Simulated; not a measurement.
## ⁷³Ge NMR of the central transition in Li4HgGe2S7

Cell: a refined structure from the COD, ions relaxed with PBE at fixed cell.

Space group Cc (No. 9); a = 16.8760, b = 6.7764, c = 10.1613 Å, β = 93.36°.

| site | Wyckoff | site symmetry | x | y | z |
| --- | --- | --- | --- | --- | --- |
| Li1 | 4a | 1 | 0.3422 | 0.8152 | 0.5140 |
| Li3 | 4a | 1 | 0.1974 | 0.1752 | 0.2953 |
| Li5 | 4a | 1 | 0.5525 | 0.6739 | 0.5934 |
| Li7 | 4a | 1 | 0.4058 | 0.6591 | 0.8742 |
| Ge9 | 4a | 1 | 0.7696 | 0.8354 | 0.6712 |
| Ge11 | 4a | 1 | 0.4793 | 0.1764 | 0.7387 |
| Hg | 4a | 1 | 0.6237 | 0.1365 | 0.4478 |
| S15 | 4a | 1 | 0.3734 | 0.1680 | 0.5831 |
| S17 | 4a | 1 | 0.8020 | 0.1444 | 0.7052 |
| S19 | 4a | 1 | 0.4518 | 0.3331 | 0.9183 |
| S21 | 4a | 1 | 0.2365 | 0.1621 | 0.8462 |
| S23 | 4a | 1 | 0.5795 | 0.3310 | 0.6491 |
| S25 | 4a | 1 | 0.5062 | 0.8584 | 0.7764 |
| S27 | 4a | 1 | 0.6731 | 0.7928 | 0.5124 |

One atom of each set is listed; the run and its k-mesh use a cell of 28 atoms with edges of 9.09, 9.09, 10.16 Å.

All values are calculated (DFT, r2SCAN, plane waves and PAW, scalar-relativistic, 500 eV cutoff, Γ-centred 5×5×3 k-points, Fermi–Dirac smearing 0.02 eV), not measured.

⁷³Ge has I = 9/2 and Q = -196.0 mb (Pyykkö 2018); at 7.05 T its Larmor frequency is ν₀ = 10.5 MHz. Only the quadrupole interaction is simulated: positions count from each site's isotropic chemical shift, and shift anisotropy, dipolar and J coupling are left out.

Question: Simulate the second-order pattern (static powder, Gaussian broadening 40 kHz) of site Ge9 (4 S at 2.19–2.31 Å).

Answer: The calculation gives C_Q = -31.4 MHz and η = 0.79, so ν_Q = 1.31 MHz and the centre of gravity lies at -14931 ppm (-157 kHz).

offset (kHz), height and a bar:
```
   -839.0          0 
   -782.8         12 ####
   -726.6         32 ##########
   -670.4         35 ##########
   -614.3         36 ###########
   -558.1         38 ###########
   -501.9         40 ############
   -445.7         43 #############
   -389.5         46 ##############
   -333.4         50 ###############
   -277.2         55 #################
   -221.0         62 ###################
   -164.8         73 ######################
   -108.6         97 #############################
    -52.5         93 ############################
      3.7         88 ###########################
     59.9        100 ##############################
    116.1         78 #######################
    172.3         41 ############
    228.4         35 ##########
    284.6         32 ##########
    340.8         29 #########
    397.0         10 ###
    453.2          0
```

The largest force is 0.3 eV/Å, so the atoms aren't at the calculated equilibrium and relaxing them would move these values.

The run behind this (28 atoms in its input) took 10 min (wall time) on 2 threads of Arm Neoverse N1, with a peak memory of 3.4 GiB. The command was `dft run input.yaml --threads 2 --pin off --max-ram 5120MiB --backend cpu --events-out ev --progress --plain --runs-dir out`. The host was shared, so the time is rough. The program was a development build.
